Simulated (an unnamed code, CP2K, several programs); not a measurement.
Energy against volume for Mg2SO, ordered on the zincblende lattice (R3m) with 4 atoms a cell, at fixed shape and fractional coordinates, computed by several methods (PBE and r2SCAN, where shown, with plane waves in the unnamed code); the cell shown is that of r2SCAN. With free coordinates or axes held, a curve is too stiff, and on another method's shape its minimum isn't the method's own volume. It is trigonal, R3m (No. 160); conventional cell a = 3.594 Å, c = 18.089 Å, 16.86 Å³ an atom. O is surrounded by 4 Mg at 1.96–2.15 Å; S is surrounded by 4 Mg at 2.34–2.43 Å; Mg is surrounded by 3 O at 2.15 Å and 1 S at 2.43 Å; Mg is surrounded by 1 O at 1.96 Å and 3 S at 2.34 Å. Simulation only: spin-unpolarised, and no claim that this is the phase found in nature. Energies count from each curve's lowest point; fits are third-order Birch-Murnaghan.

```cif
data_structure
_symmetry_space_group_name_H-M 'R3m:H'
_symmetry_Int_Tables_number 160
_cell_length_a 3.5942
_cell_length_b 3.5942
_cell_length_c 18.0890
_cell_angle_alpha 90.000
_cell_angle_beta 90.000
_cell_angle_gamma 120.000
_cell_volume 202.38
loop_
_atom_site_label
_atom_site_type_symbol
_atom_site_symmetry_multiplicity
_atom_site_Wyckoff_symbol
_atom_site_fract_x
_atom_site_fract_y
_atom_site_fract_z
_atom_site_occupancy
O1 O 3 a 0.00000 0.00000 0.00111 1
S1 S 3 a 0.33333 0.66667 0.16928 1
Mg1 Mg 3 a 0.33333 0.66667 0.30339 1
Mg2 Mg 3 a 0.00000 0.00000 0.10956 1
```

PBE, on the shape of its own relaxed cell:
```csv
V (Å³/atom),E (meV/atom)
16.226,16.39
16.744,3.92
17.262,0.00
17.780,3.48
18.298,13.29
```
V₀ = 17.26 Å³ an atom and B₀ = 76 GPa.

PBE/DZVP (CP2K), on the shape of the cell shown:
```csv
V (Å³/atom),E (meV/atom)
14.841,116.33
15.853,20.74
16.865,13.61
17.877,0.00
18.889,11.39
```
The points scatter about a smooth fit, so no fit is quoted.

light PBE (260 eV, its own mesh), on the shape of the cell shown:
```csv
V (Å³/atom),E (meV/atom)
15.516,39.44
16.190,12.90
16.865,0.00
17.539,0.49
18.214,5.34
18.889,22.67
```
The points scatter about a smooth fit, as a low cutoff and a light mesh can make them, so no fit is quoted.

r2SCAN, on the shape of its own relaxed cell:
```csv
V (Å³/atom),E (meV/atom)
15.853,17.40
16.359,4.13
16.865,0.00
17.371,3.72
17.877,14.21
```
V₀ = 16.87 Å³ an atom and B₀ = 83 GPa.

PBE/SZV (CP2K), on the shape of the cell shown:
```tsv
V (Å³/atom)	E (meV/atom)
14.841	132.01
15.853	40.10
16.865	27.08
17.877	3.83
18.889	0.00
```
This method gives a far smaller gap than DFT in a full basis, or none.
The lowest point is an end point, so the minimum isn't bracketed.

Wall-clock times with 4 atoms in the input, where recorded: PBE single point in the unnamed code (11 runs), 0.68 to 4.5 s each; r2SCAN single point in the unnamed code (5 runs), 10 to 11 s each. They ran on 2 threads of Arm Neoverse V1. The hosts were shared, so the times are rough. The unnamed code was a development build.
